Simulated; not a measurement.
Computed with DFT PBE, scalar-relativistic, plane waves, PAW. All cells share a 420 eV cutoff and Γ-centred k meshes spaced at most about 0.3 Å⁻¹ (about 0.25 or finer for metals, 2π included). No spin polarisation.

These are static total energies at zero pressure.

Question: Which of these relaxed structures of Mg₄S is the lowest in energy?
A.

Space group P-3m1 (No. 164). a = 3.500 Å, b = 3.500 Å, c = 10.604 Å, α = 90.00°, β = 90.00°, γ = 120.00°
```csv
atom,site,symmetry,x,y,z
Mg,2d,3m.,0.3333,0.6667,0.1473
Mg,2d,3m.,0.6667,0.3333,0.3835
S,1a,-3m.,0.0000,0.0000,0.0000
```

B.

Space group I4/mmm (No. 139). a = 3.255 Å, b = 3.255 Å, c = 20.133 Å, α = 90.00°, β = 90.00°, γ = 90.00°
```
atom  site  symmetry       x       y       z
  Mg    4e       4mm  0.0000  0.0000  0.4240
  Mg    4e       4mm  0.5000  0.5000  0.3077
   S    2a     4/mmm  0.0000  0.0000  0.0000
```

Answer: A. The other, B, lies 110 meV/atom higher. Counting Mg atoms around S (those within 1.25 times the shortest such distance or 1.15 times the sum of covalent radii): A has S 6; B has S 8. Both come from invented guesses. The lowest form computed isn't among them: it has space group P-3m1 (No. 164), 22.5 Å³/atom and lies 38 meV/atom below the best shown.

Cells relaxed within their symmetry can be saddle points. Some types were kept out of the candidates beforehand, so the set may lack a known form.
